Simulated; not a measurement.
# Li started on a Ga site and Ga started in the widest void in perovskite LaGaO3, 41 atoms, charge +1

Aim: let the atoms about the defect relax, then read the frontier levels by PBEsol, HSE06 and r²SCAN.

All numbers are computed with an electronic-structure code (PAW, plane waves).

### 1 The starting cell

41 atoms (8 La, 1 Li, 8 Ga, 24 O); a = 7.729 Å, b = 7.729 Å, c = 7.729 Å, α = 90.00°, β = 90.00°, γ = 90.00°. All atoms were shaken off their sites by about 0.02 Å along each axis. Defect site 1: (0.250, 0.250, 0.250). Defect site 2: (0.000, 0.250, 0.000).

The runs, in order: (2) PBEsol relaxation at the single k point (¼, ¼, ¼), on 8 threads of Intel Xeon Platinum 8259CL at 2.50GHz; (3) HSE06 single point at the single k point (¼, ¼, ¼), on 8 threads of Intel Xeon Platinum 8259CL at 2.50GHz; (4) r²SCAN single point at the single k point (¼, ¼, ¼), on 8 threads of Intel Xeon Platinum 8259CL at 2.50GHz.

### 2 Relaxation of the positions (PBEsol)

in.yaml

```yaml
crystal:
  lattice:
    - [7.729308, 0.000000, 0.000000]
    - [0.000000, 7.729308, 0.000000]
    - [0.000000, 0.000000, 7.729308]
  atoms:
    - { symbol: La, position: [0.003175, 0.004618, 0.001724] }
    - { symbol: La, position: [0.002169, 0.000163, 0.496691] }
    - { symbol: La, position: [0.997123, 0.501063, 0.000435] }
    - { symbol: La, position: [0.998259, 0.496254, 0.499352] }
    - { symbol: La, position: [0.503116, 0.004234, 0.995735] }
    - { symbol: La, position: [0.505298, 0.994703, 0.497959] }
    - { symbol: La, position: [0.497633, 0.499220, 0.003305] }
    - { symbol: La, position: [0.497870, 0.495206, 0.506355] }
    - { symbol: Li, position: [0.250985, 0.252623, 0.253055] }
    - { symbol: Ga, position: [0.252196, 0.248839, 0.750852] }
    - { symbol: Ga, position: [0.249164, 0.746180, 0.247414] }
    - { symbol: Ga, position: [0.250016, 0.751360, 0.748142] }
    - { symbol: Ga, position: [0.753384, 0.250665, 0.251103] }
    - { symbol: Ga, position: [0.748534, 0.250921, 0.749807] }
    - { symbol: Ga, position: [0.752559, 0.749429, 0.249016] }
    - { symbol: Ga, position: [0.751086, 0.752611, 0.751897] }
    - { symbol: Ga, position: [0.991816, 0.248157, 0.999800] }
    - { symbol: O, position: [0.250211, 0.249841, 0.001293] }
    - { symbol: O, position: [0.248918, 0.250452, 0.502133] }
    - { symbol: O, position: [0.246705, 0.750213, 0.998140] }
    - { symbol: O, position: [0.252155, 0.748070, 0.499069] }
    - { symbol: O, position: [0.746546, 0.256136, 0.999391] }
    - { symbol: O, position: [0.749182, 0.244955, 0.498553] }
    - { symbol: O, position: [0.747464, 0.747260, 0.000271] }
    - { symbol: O, position: [0.746835, 0.746637, 0.495389] }
    - { symbol: O, position: [0.999367, 0.255510, 0.251638] }
    - { symbol: O, position: [0.996798, 0.251919, 0.747430] }
    - { symbol: O, position: [0.998047, 0.747790, 0.247165] }
    - { symbol: O, position: [0.996389, 0.746005, 0.748030] }
    - { symbol: O, position: [0.503767, 0.251263, 0.245859] }
    - { symbol: O, position: [0.498209, 0.250759, 0.747145] }
    - { symbol: O, position: [0.505008, 0.746779, 0.251963] }
    - { symbol: O, position: [0.497407, 0.750066, 0.746285] }
    - { symbol: O, position: [0.248995, 0.999211, 0.249910] }
    - { symbol: O, position: [0.251073, 0.000199, 0.748650] }
    - { symbol: O, position: [0.248891, 0.500931, 0.251936] }
    - { symbol: O, position: [0.247402, 0.508452, 0.751641] }
    - { symbol: O, position: [0.745418, 0.999784, 0.246685] }
    - { symbol: O, position: [0.753634, 0.000833, 0.751853] }
    - { symbol: O, position: [0.753519, 0.500777, 0.250305] }
    - { symbol: O, position: [0.752464, 0.497108, 0.746354] }
  symmetry: { detect: false }
kpoints:
  mp_grid: { grid: [1, 1, 1], shift: [0.25, 0.25, 0.25] }
hamiltonian:
  xc: pbesol
total_charge: 1
scf:
  occupations: { method: fermi_dirac, width: 0.01 }
relax:
  f_tol: 0.03
  max_steps: 80
  escape_saddle: false
  adjacent_minimum: "off"
output:
  forces: true
  eigenvalues: true
  populations: true
  charged_corrections: { epsilon: 27 }
```

Command:

```bash
$ dft run in.yaml --threads 8 --pin off --max-ram 13300MiB --runs-dir r --events-out ev --progress --plain
```

The program printed:

```text
La: projections on atomic orbitals take those of the free atom [Kr 4d10] 4f0 5s2 5p6 5d1 6s2, of charge +0.00 (hamiltonian.pseudopotentials.projection_atoms); the dataset's partial waves leave at most 1.9e-5 of an orbital's norm unspanned inside its sphere
Pseudopotentials: kind: paw
Functional definition: PBEsol
  exchange = pbesol_x
  correlation = pbesol_c
Crystal: 41 atoms, lattice volume = 461.766 Å³
Basis set: ecut = 420 eV, 9045 PW (Γ), exchange–correlation on 108×108×108 points (8 copies of the dense FFT grid, shifted against one another)
Bands: 210, of which v1, the nominal top of the filled ones, is band 169 counted from 1 (168 counted from 0)
Symmetry: 1 space group operations
k-points: 1
Non-local potential: La, projectors of the file, l = 0: 3, l = 1: 2, l = 2: 2, l = 3: 3
Non-local potential: Li, projectors of the file, l = 0: 3, l = 1: 2, l = 2: 1
Non-local potential: Ga, projectors of the file, l = 0: 2, l = 1: 2, l = 2: 3, l = 3: 1
Non-local potential: O, projectors of the file, l = 0: 2, l = 1: 2, l = 2: 1
PAW form: soft (Blöchl's): semilocal exchange-correlation on the pseudo side does not see the compensation charge
PAW frozen core: La, regenerated for the run's functional, and the local potential with it (the file was generated under x = pbe(κ = 0.804, μ = 0.2195149727645171), c = pbe(β = 0.06672455060314922))
PAW frozen core: Ga, regenerated for the run's functional, and the local potential with it (the file was generated under x = pbe(κ = 0.804, μ = 0.2195149727645171), c = pbe(β = 0.06672455060314922))
PAW frozen core: O, regenerated for the run's functional, and the local potential with it (the file was generated under x = pbe(κ = 0.804, μ = 0.2195149727645171), c = pbe(β = 0.06672455060314922))
PAW one-centre angular grid: La, 590 points (default); XC on 64 Gauss nodes
PAW one-centre angular grid: Li, 110 points (default); XC on 64 Gauss nodes
PAW one-centre angular grid: Ga, 590 points (default); XC on 64 Gauss nodes
PAW one-centre angular grid: O, 110 points (default); XC on 64 Gauss nodes
Initial density: superposition of atomic densities (neutral atoms scaled as one to the charged cell's electrons: chi_scale 0, normalization atom), corrected by the library's trained network
Initial wavefunctions: pseudopotential atomic-orbital guess
Functional: x = pbesol(κ = 0.804, μ = 0.12345679012345678), c = pbesol(β = 0.046)
SCF iter   1: F=—  HF=-92940.788565 eV  |F-HF|=—  |Δ(HF+E_count)|=         —  Δρ=2.41e-2  dr2=2.91e0  ethr=1.77e-3  ⟨swp⟩=6.0  Hψ=804  notcnv=0
preconditioner: auto → Resta (q_TF=auto, 2.590 Å⁻¹)  ε∞=6.3  [insulator: Δε(μ)=1.492 eV  Ē_g=13.738 eV  σ=0.010 eV  W_gap=1.00  n_scr=146 (ndim 8)  ℏωp=31.5 eV  f_vac=0.000  D(μ)=0.00/eV (n_scr^D=0)  ε∞_Penn≈6.3]
SCF iter   2: F=—  HF=-92940.112997 eV  |F-HF|=—  |Δ(HF+E_count)|=   6.76e-1  Δρ=9.01e-3  dr2=4.50e-1  ethr=8.61e-4  ⟨swp⟩=3.0  Hψ=409  notcnv=0  defer=37
SCF iter   3: F=—  HF=-92940.002111 eV  |F-HF|=—  |Δ(HF+E_count)|=   1.11e-1  Δρ=4.78e-3  dr2=1.30e-1  ethr=1.33e-4  ⟨swp⟩=3.0  Hψ=341  notcnv=0  defer=37
SCF iter   4: F=—  HF=-92939.965063 eV  |F-HF|=—  |Δ(HF+E_count)|=   3.70e-2  Δρ=1.45e-3  dr2=9.60e-3  ethr=3.85e-5  ⟨swp⟩=4.0  Hψ=350  notcnv=0  defer=37
SCF iter   5: F=—  HF=-92939.965091 eV  |F-HF|=—  |Δ(HF+E_count)|=   2.87e-5  Δρ=7.66e-4  dr2=2.41e-3  ethr=2.84e-6  ⟨swp⟩=3.0  Hψ=410  notcnv=0  defer=37
SCF iter   6: F=—  HF=-92939.964682 eV  |F-HF|=—  |Δ(HF+E_count)|=   4.10e-4  Δρ=2.65e-4  dr2=2.59e-4  ethr=7.14e-7  ⟨swp⟩=2.0  Hψ=337  notcnv=0  defer=37
SCF iter   7: F=—  HF=-92939.964654 eV  |F-HF|=—  |Δ(HF+E_count)|=   2.81e-5  Δρ=1.03e-4  dr2=4.66e-5  ethr=7.67e-8  ⟨swp⟩=2.0  Hψ=337  notcnv=0  defer=37
SCF iter   8: F=-92939.964646 eV  HF=-92939.964647 eV  |F-HF|=7.23e-7  |Δ(HF+E_count)|=   7.00e-6  Δρ=3.72e-5  dr2=6.01e-6  ethr=6.66e-9  ⟨swp⟩=15.0  Hψ=1353  notcnv=0
SCF 1 converged in 8 iterations: F = -92939.964646 eV  dr2 = 6.01e-6
relax step   1: F+E_penalty+E_count = -92939.96464597 eV  Δ(F+E_penalty+E_count) = +0.000e0 eV  max|allowed force component| = 2.955e1 eV/Å  Δτ_max = 0.0000 Å  (8 SCF iters, dr2 threshold 2.25e-5 eV, accepted)
[... from here on, the SCF cycles and remarks between the steps are left out ...]
relax step   2: F+E_penalty+E_count = -92947.92040878 eV  Δ(F+E_penalty+E_count) = -7.956e0 eV  max|allowed force component| = 1.419e1 eV/Å  Δτ_max = 0.1950 Å  (7 SCF iters, dr2 threshold 1.00e-4 eV, accepted)
relax step   3: F+E_penalty+E_count = -92952.46183899 eV  Δ(F+E_penalty+E_count) = -4.541e0 eV  max|allowed force component| = 5.278e0 eV/Å  Δτ_max = 0.1949 Å  (7 SCF iters, dr2 threshold 1.00e-4 eV, accepted)
relax step   4: F+E_penalty+E_count = -92953.49684072 eV  Δ(F+E_penalty+E_count) = -1.035e0 eV  max|allowed force component| = 2.995e0 eV/Å  Δτ_max = 0.1483 Å  (6 SCF iters, dr2 threshold 1.00e-4 eV, accepted)
relax step   5: F+E_penalty+E_count = -92953.98833881 eV  Δ(F+E_penalty+E_count) = -4.915e-1 eV  max|allowed force component| = 1.349e0 eV/Å  Δτ_max = 0.1926 Å  (7 SCF iters, dr2 threshold 1.00e-4 eV, accepted)
relax step   6: F+E_penalty+E_count = -92954.90224630 eV  Δ(F+E_penalty+E_count) = -9.139e-1 eV  max|allowed force component| = 1.124e0 eV/Å  Δτ_max = 0.2000 Å  (7 SCF iters, dr2 threshold 1.00e-4 eV, accepted)
relax step   7: F+E_penalty+E_count = -92955.68906855 eV  Δ(F+E_penalty+E_count) = -7.868e-1 eV  max|allowed force component| = 6.770e-1 eV/Å  Δτ_max = 0.1965 Å  (7 SCF iters, dr2 threshold 1.00e-4 eV, accepted)
relax step   8: F+E_penalty+E_count = -92956.32310234 eV  Δ(F+E_penalty+E_count) = -6.340e-1 eV  max|allowed force component| = 8.972e-1 eV/Å  Δτ_max = 0.2000 Å  (7 SCF iters, dr2 threshold 1.00e-4 eV, accepted)
relax step   9: F+E_penalty+E_count = -92956.91413736 eV  Δ(F+E_penalty+E_count) = -5.910e-1 eV  max|allowed force component| = 6.495e-1 eV/Å  Δτ_max = 0.1951 Å  (6 SCF iters, dr2 threshold 1.00e-4 eV, accepted)
relax step  10: F+E_penalty+E_count = -92957.23628362 eV  Δ(F+E_penalty+E_count) = -3.221e-1 eV  max|allowed force component| = 4.821e-1 eV/Å  Δτ_max = 0.1538 Å  (7 SCF iters, dr2 threshold 1.00e-4 eV, accepted)
relax step  11: F+E_penalty+E_count = -92957.23387687 eV  Δ(F+E_penalty+E_count) = +2.407e-3 eV  max|allowed force component| = 1.648e0 eV/Å  Δτ_max = 0.1949 Å  (7 SCF iters, dr2 threshold 1.00e-4 eV, rejected (line search))
relax step  12: F+E_penalty+E_count = -92957.35656914 eV  Δ(F+E_penalty+E_count) = -1.203e-1 eV  max|allowed force component| = 5.779e-1 eV/Å  Δτ_max = 0.0960 Å  (9 SCF iters, accepted)
relax step  13: F+E_penalty+E_count = -92957.45493902 eV  Δ(F+E_penalty+E_count) = -9.837e-2 eV  max|allowed force component| = 4.143e-1 eV/Å  Δτ_max = 0.1000 Å  (6 SCF iters, dr2 threshold 1.00e-4 eV, accepted)
relax step  14: F+E_penalty+E_count = -92957.62849971 eV  Δ(F+E_penalty+E_count) = -1.736e-1 eV  max|allowed force component| = 4.140e-1 eV/Å  Δτ_max = 0.1500 Å  (6 SCF iters, dr2 threshold 8.82e-5 eV, accepted)
relax step  15: F+E_penalty+E_count = -92957.87395888 eV  Δ(F+E_penalty+E_count) = -2.455e-1 eV  max|allowed force component| = 5.272e-1 eV/Å  Δτ_max = 0.1974 Å  (6 SCF iters, dr2 threshold 8.81e-5 eV, accepted)
relax step  16: F+E_penalty+E_count = -92958.29438696 eV  Δ(F+E_penalty+E_count) = -4.204e-1 eV  max|allowed force component| = 5.544e-1 eV/Å  Δτ_max = 0.2000 Å  (7 SCF iters, dr2 threshold 1.00e-4 eV, accepted)
relax step  17: F+E_penalty+E_count = -92958.63309670 eV  Δ(F+E_penalty+E_count) = -3.387e-1 eV  max|allowed force component| = 4.839e-1 eV/Å  Δτ_max = 0.1951 Å  (6 SCF iters, dr2 threshold 1.00e-4 eV, accepted)
relax step  18: F+E_penalty+E_count = -92958.77589360 eV  Δ(F+E_penalty+E_count) = -1.428e-1 eV  max|allowed force component| = 4.467e-1 eV/Å  Δτ_max = 0.2000 Å  (7 SCF iters, dr2 threshold 1.00e-4 eV, accepted)
relax step  19: F+E_penalty+E_count = -92958.76488917 eV  Δ(F+E_penalty+E_count) = +1.100e-2 eV  max|allowed force component| = 7.326e-1 eV/Å  Δτ_max = 0.0473 Å  (6 SCF iters, dr2 threshold 1.00e-4 eV, rejected (line search))
relax step  20: F+E_penalty+E_count = -92958.82255314 eV  Δ(F+E_penalty+E_count) = -4.666e-2 eV  max|allowed force component| = 1.721e-1 eV/Å  Δτ_max = 0.0230 Å  (8 SCF iters, accepted)
relax step  21: F+E_penalty+E_count = -92958.84035245 eV  Δ(F+E_penalty+E_count) = -1.780e-2 eV  max|allowed force component| = 1.182e-1 eV/Å  Δτ_max = 0.0502 Å  (6 SCF iters, dr2 threshold 4.40e-6 eV, accepted)
relax step  22: F+E_penalty+E_count = -92958.84447982 eV  Δ(F+E_penalty+E_count) = -4.127e-3 eV  max|allowed force component| = 2.388e-2 eV/Å  Δτ_max = 0.0312 Å  (6 SCF iters, dr2 threshold 2.08e-6 eV, accepted)
relax step  23: F+E_penalty+E_count = -92958.84448004 eV  Δ(F+E_penalty+E_count) = -2.145e-7 eV  max|allowed force component| = 2.385e-2 eV/Å  Δτ_max = 0.0000 Å  (3 SCF iters, accepted)
SCF converged after 3 iterations
Free energy (F): -92958.844480 eV
Harris-Foulkes:  -92958.844480 eV  (|F-HF|=1.31e-9)
Internal energy: -92958.844480 eV  (E = F + TS)
E sigma→0 (E₀):  -92958.844480 eV
Fermi energy:    13.614979 eV
--- Per-component energies (eV) ---
  E_band       = 545.300100
  E_kinetic    = 6741.705137
  E_local      = -23612.351636  (includes V_loc(G=0)·N_el)
  E_nonlocal   = 5386.835396
  E_hartree    = 10383.576784
  E_xc         = -3427.124530
  E_vxc        = -3921.961029  (∫ρ·V_xc dr)
  E_paw        = -61985.060609  (= ΣΔE_a)
  E_vpaw       = -4816.139561  (= ΣTr[D̂ρ^β])
  E_aug_tail   = 0.057828  (compensation charges beyond the density's cutoff)
  E_ewald      = -26455.589657
  E_core_change = 9.106808  (= ΣΔE_core)
  E_smearing   = -0.000000  (= −TS)
  E_closure    = -0.000000  (closes the sum)
  E_deformation_potential = 22.748551  (in the stress; not in F)
  Σ components = -92958.844480   (vs F -92958.844480, Δ=0.00e0)
--- Forces (eV/Å), atoms counted from 1 ---
  atom   1  La     0.00181593     0.00005292    -0.00739966
  atom   2  La    -0.00424041    -0.00280476     0.01000242
  atom   3  La    -0.00007047     0.00823102    -0.00193869
  atom   4  La    -0.00732999     0.00623176     0.01019477
  atom   5  La    -0.01217119     0.00464867     0.00575654
  atom   6  La     0.00676750     0.00214246     0.00128926
  atom   7  La    -0.01146610     0.00090372     0.00813087
  atom   8  La    -0.00873438     0.00720355    -0.00498546
  atom   9  Li     0.01321303    -0.01111884    -0.00320178
  atom  10  Ga    -0.00672704    -0.00635940     0.00183710
  atom  11  Ga     0.00083913    -0.01450621    -0.00068561
  atom  12  Ga    -0.00585993     0.00084777     0.00811904
  atom  13  Ga     0.01591369     0.00098556     0.00649370
  atom  14  Ga    -0.00109899     0.00111523    -0.00480846
  atom  15  Ga     0.00685394    -0.00727291    -0.00016166
  atom  16  Ga    -0.00243901    -0.00620586    -0.00343668
  atom  17  Ga    -0.00557933    -0.01999366     0.00058996
  atom  18  O     -0.00662413    -0.00263324    -0.00359183
  atom  19  O     -0.00990580     0.01486869     0.00770416
  atom  20  O      0.00028273    -0.00165119    -0.00420698
  atom  21  O      0.00133983     0.00982221     0.00750569
  atom  22  O      0.00162634    -0.00861630    -0.00242758
  atom  23  O      0.00027351     0.00003516     0.00177008
  atom  24  O      0.00315810     0.00040790     0.00012044
  atom  25  O     -0.00529494    -0.00302950    -0.00385425
  atom  26  O      0.01309516     0.00415678    -0.01029434
  atom  27  O      0.00025839    -0.00155795     0.00524107
  atom  28  O     -0.00045499     0.01186668    -0.00406658
  atom  29  O      0.00274844     0.00324819    -0.00411393
  atom  30  O      0.02041930    -0.02385129    -0.00733677
  atom  31  O     -0.00182419     0.00105077     0.00730085
  atom  32  O      0.00729662     0.00756543     0.00342532
  atom  33  O      0.00086309     0.00305768    -0.00645544
  atom  34  O      0.01050766     0.00626920    -0.01319983
  atom  35  O      0.00128081    -0.00055426     0.00562306
  atom  36  O     -0.00129094     0.00203809     0.00080427
  atom  37  O     -0.00086088     0.00008490     0.00362763
  atom  38  O     -0.00878186     0.00755277     0.00724274
  atom  39  O     -0.00153461     0.00129882    -0.00572050
  atom  40  O     -0.00699494     0.00141306    -0.00292205
  atom  41  O      0.00068671     0.00298172    -0.00797340
  max |Σ_I F_I| component: 7.46e-5 eV/Å
--- Charged-cell corrections in eV (Makov–Payne, q = +1.000 e, ε = 27.000) ---
  F (periodic)     = -92958.844480  (uncorrected; the corrections below are reported, never added to it)
  E_corr1          = +0.097886  (monopole, q²α_M/2εL)
  F Makov-Payne    = -92958.746594  (F + E_corr1; no measured alignment; for a localised charge, not one spread in a band: unchecked)
--- Band table (eV) ---
  k-point 0: bands = [... 157 lower levels ..., "10.8259", "10.8934", "10.9633", "11.0299", "11.0877", "11.1169", "11.1856", "11.2160", "11.2976", "11.3292", "11.3778", "11.4341", "15.7958", "15.9050", "16.1249", "16.2780", "16.3326", "16.3876", "16.4490", "16.4798", "16.5291", "16.5427", "16.5686", "16.5824", ... 29 higher levels ...]
--- Relaxed structure (23 steps of the walk, 21 accepted, 0 SCFs on fresh bases) ---
  F+E_penalty+E_count = -92958.84448004 eV   max|allowed force component| = 2.385e-2 eV/Å
  atoms:
    - { symbol: La, position: [-0.03128326596046485, -0.015272515881795854, -0.02608489336809921] }
    - { symbol: La, position: [0.01746236322152434, -0.022515711558043897, 0.4931683924902964] }
    - { symbol: La, position: [0.9692274529214207, 0.5635233861282622, -0.023087569996281455] }
[... 5 atoms left out ...]
    - { symbol: Li, position: [0.33434819260226445, 0.22532648845182676, 0.3038911507070478] }
[... 3 atoms left out ...]
    - { symbol: Ga, position: [0.7438846960552686, 0.2526250998321845, 0.24985213626758498] }
[... 3 atoms left out ...]
    - { symbol: Ga, position: [1.0991591434201888, 0.2838184413448522, 1.1455696132523432] }
    - { symbol: O, position: [0.2196129630357422, 0.17774165763856717, -0.01915819507563544] }
[... 7 atoms left out ...]
    - { symbol: O, position: [0.982326302570742, 0.22151370988364635, 0.3321571906148739] }
[... 7 atoms left out ...]
    - { symbol: O, position: [0.2773992973743142, 0.9979844693492845, 0.2878351645466437] }
[... 1 atom left out ...]
    - { symbol: O, position: [0.20102030751626712, 0.489532326967505, 0.19525467414811565] }
[... 5 atoms left out; the next input holds them all, rounded ...]
--- Löwdin populations: 41 sites ---
  site symbol       q [e]
     0     La     10.0092
     1     La      9.9683
     2     La     10.1068
     3     La      9.9410
     4     La      9.9597
     5     La      9.9917
     6     La      9.9561
     7     La      9.9722
     8     Li      2.2205
     9     Ga     12.1095
    10     Ga     12.1237
    11     Ga     12.1264
    12     Ga     12.1088
    13     Ga     12.1183
    14     Ga     12.1288
    15     Ga     12.1293
    16     Ga     12.1929
    17      O      6.5350
    18      O      6.6477
    19      O      6.5775
    20      O      6.5650
    21      O      6.5292
    22      O      6.5617
    23      O      6.5437
    24      O      6.5778
    25      O      6.5106
    26      O      6.5776
    27      O      6.5620
    28      O      6.5215
    29      O      6.6487
    30      O      6.5725
    31      O      6.5770
    32      O      6.5790
    33      O      6.6505
    34      O      6.5638
    35      O      6.5851
    36      O      6.5681
    37      O      6.5857
    38      O      6.5637
    39      O      6.5970
    40      O      6.5783
  spilling = 0.003131 (of n_electrons = 338.000000)
```

Run time: 83 s. Hardware: 8 threads of Intel Xeon Platinum 8259CL at 2.50GHz, shared host; peak memory 1.1 GiB.

The walk:

| accepted step | energy change (eV) | largest force component (eV/Å) | SCF cycles |
| --- | --- | --- | --- |
| 1 | 0.000 | 29.549 | 8 |
| 2 | -7.956 | 14.191 | 7 |
| 3 | -12.497 | 5.278 | 7 |
| 4 | -13.532 | 2.995 | 6 |
| 5 | -14.024 | 1.349 | 7 |
| 6 | -14.938 | 1.124 | 7 |
| 7 | -15.724 | 0.677 | 7 |
| 8 | -16.358 | 0.897 | 7 |
| 9 | -16.949 | 0.649 | 6 |
| 10 | -17.272 | 0.482 | 7 |
| 11 | -17.392 | 0.578 | 9 |
| 12 | -17.490 | 0.414 | 6 |
| 13 | -17.664 | 0.414 | 6 |
| 14 | -17.909 | 0.527 | 6 |
| 15 | -18.330 | 0.554 | 7 |
| 16 | -18.668 | 0.484 | 6 |
| 17 | -18.811 | 0.447 | 7 |
| 18 | -18.858 | 0.172 | 8 |
| 19 | -18.876 | 0.118 | 6 |
| 20 | -18.880 | 0.024 | 6 |
| 21 | -18.880 | 0.024 | 3 |

Largest shifts, less the median shift:

| atom | shift (Å) | dx | dy | dz |
| --- | --- | --- | --- | --- |
| Ga17 | 1.478 | 0.873 | 0.274 | 1.161 |
| O22 | 1.042 | 1.003 | 0.170 | 0.225 |
| Li9 | 0.837 | 0.688 | -0.213 | 0.427 |
| O26 | 0.713 | -0.088 | -0.265 | 0.656 |
| O18 | 0.605 | -0.193 | -0.559 | -0.124 |
| O30 | 0.541 | 0.134 | 0.258 | -0.457 |
| O19 | 0.537 | 0.359 | 0.385 | 0.104 |
| La3 | 0.532 | -0.172 | 0.481 | -0.148 |

Distances from the placed atom Li9:

| atom | before (Å) | after (Å) | own shift (Å) |
| --- | --- | --- | --- |
| O19 | 1.925 | 1.739 | 0.504 |
| O30 | 1.955 | 1.748 | 0.562 |
| O34 | 1.959 | 1.816 | 0.366 |
| Ga17 | 2.801 | 2.238 | 1.426 |
| O36 | 1.919 | 2.437 | 0.580 |
| O18 | 1.946 | 2.675 | 0.626 |
| O26 | 1.945 | 2.730 | 0.688 |
| La6 | 3.380 | 2.735 | 0.097 |

At the single k point (¼, ¼, ¼) the filled levels end at 11.434 eV and the empty ones begin at 15.796 eV, a spacing of 4.36 eV.

[end of part 1 of 3]
